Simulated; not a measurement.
An input:

```yaml
crystal:
  lattice:
    - [0.0, 2.4174822598, 2.4174822598]
    - [2.4174822598, 0.0, 2.4174822598]
    - [2.4174822598, 2.4174822598, 0.0]
  atoms:
    - { symbol: Sb, position: [0.0, 0.0, 0.0] }
hamiltonian:
  xc: pbesol
  pseudopotentials:
    kind: paw
    paw:
      Sb: "pseudopotentials/Sb.paw"
basis:
  ecutwfc: 420
  fft_grid_basis: typed
kpoints:
  mp_grid: { grid: [13, 13, 13], shift: [0, 0, 0] }
magnetization:
  spin_polarized: false
scf:
  occupations: { method: fermi_dirac, width: 0.1 }
  lower_state_search: "off"
output:
  stress: true
```

and its output:

```
Warning: the record states the generating functional pbe (its physics header spells it `PBE`), which answers neither for hamiltonian.xc's functional nor for the pbesol family's — results may be inconsistent (PPs are generated against a specific XC)
Engine: dft, x86_64-unknown-linux-gnu
Pseudopotentials: kind: paw
Pseudopotential: Sb, paw, valence charge 15, recommended cutoff 420 eV (normal) 
Functional definition: PBEsol
  exchange = pbesol_x
  correlation = pbesol_c
Crystal: 1 atoms, lattice volume = 28.257 Å³
Basis set: ecut = 420 eV, 537 PW (Γ)
Bands: 12, of which v1, the nominal top of the filled ones, is band 8 counted from 1 (7 counted from 0)
Symmetry: 48 space group operations
Space group: Fm-3m (ITA 225), of the structure as read, at distance tolerance 3.0e-5 Å
k-points: 84 of 2197
Non-local potential: Sb, projectors of the file, l = 0: 2, l = 1: 2, l = 2: 2, l = 3: 2
PAW form: soft (Blöchl's): semilocal exchange-correlation on the pseudo side does not see the compensation charge
PAW frozen core: Sb, regenerated for the run's functional, and the local potential with it (the file was generated under x = pbe(κ = 0.804, μ = 0.2195149727645171), c = pbe(β = 0.06672455060314922))
PAW one-centre angular grid: Sb, 590 points (default); XC on 64 Gauss nodes
Initial density: superposition of atomic densities (neutral atoms: chi_scale 0, normalization atom), corrected by the library's trained network
Initial wavefunctions: pseudopotential atomic-orbital guess
Functional: x = pbesol(κ = 0.804, μ = 0.12345679012345678), c = pbesol(β = 0.046)
SCF iter   1: F=—  HF=-6407.796029 eV  |F-HF|=—  |Δ(HF+E_count)|=         —  Δρ=2.16e-3  dr2=6.47e-4  ethr=1.77e-3  ⟨swp⟩=5.1  Hψ=5848  notcnv=0
SCF iter   2: F=—  HF=-6407.795134 eV  |F-HF|=—  |Δ(HF+E_count)|=   8.94e-4  Δρ=1.41e-3  dr2=3.52e-4  ethr=4.32e-6  ⟨swp⟩=2.7  Hψ=2329  notcnv=0
SCF iter   3: F=—  HF=-6407.795165 eV  |F-HF|=—  |Δ(HF+E_count)|=   3.10e-5  Δρ=9.83e-4  dr2=2.14e-4  ethr=2.34e-6  ⟨swp⟩=2.0  Hψ=1608  notcnv=0
SCF iter   4: F=—  HF=-6407.795024 eV  |F-HF|=—  |Δ(HF+E_count)|=   1.41e-4  Δρ=3.88e-4  dr2=3.51e-5  ethr=1.43e-6  ⟨swp⟩=2.6  Hψ=1733  notcnv=0
SCF iter   5: F=—  HF=-6407.794997 eV  |F-HF|=—  |Δ(HF+E_count)|=   2.69e-5  Δρ=9.02e-5  dr2=1.72e-6  ethr=2.34e-7  ⟨swp⟩=2.0  Hψ=1606  notcnv=0
SCF iter   6: F=-6407.794996 eV  HF=-6407.794996 eV  |F-HF|=7.03e-9  |Δ(HF+E_count)|=   1.39e-6  Δρ=4.77e-6  dr2=3.73e-9  ethr=6.67e-10  ⟨swp⟩=3.9  Hψ=4125  notcnv=0
SCF 1 converged in 6 iterations: F = -6407.794996 eV  dr2 = 3.73e-9
SCF converged after 6 iterations
Free energy (F): -6407.794996 eV
Harris-Foulkes:  -6407.794996 eV  (|F-HF|=7.03e-9)
Internal energy: -6407.768894 eV  (E = F + TS)
E sigma→0 (E₀):  -6407.781945 eV
Entropy (-TS):   -0.026101 eV (-26.101 meV/atom)
Fermi energy:    10.741749 eV
--- Per-component energies (eV) ---
  E_band       = -156.315508
  E_kinetic    = 206.202736
  E_local      = -1473.669963  (includes V_loc(G=0)·N_el)
  E_nonlocal   = 363.125110
  E_hartree    = 668.132512
  E_xc         = -137.230342
  E_vxc        = -96.229603  (∫ρ·V_xc dr)
  E_paw        = -4498.497782  (= ΣΔE_a)
  E_vpaw       = -492.005745  (= ΣTr[D̂ρ^β])
  E_aug_tail   = -0.000002  (compensation charges beyond the density's cutoff)
  E_ewald      = -1536.163020
  E_core_change = 0.331857  (= ΣΔE_core)
  E_smearing   = -0.026101  (= −TS)
  E_closure    = -0.000000  (closes the sum)
  Σ components = -6407.794996   (vs F -6407.794996, Δ=0.00e0)
--- Stress (GPa, compression-positive) ---
       -4.244898       0.000000      -0.000000
        0.000000      -4.244898      -0.000000
        0.000000      -0.000000      -4.244898
  P = ⅓ Tr σ = -4.2449 GPa (-42.449 kbar)
```

Run time: the PBEsol equation of state behind this took 0.98 s of wall time on 2 threads (processor not recorded). The program was a development build.
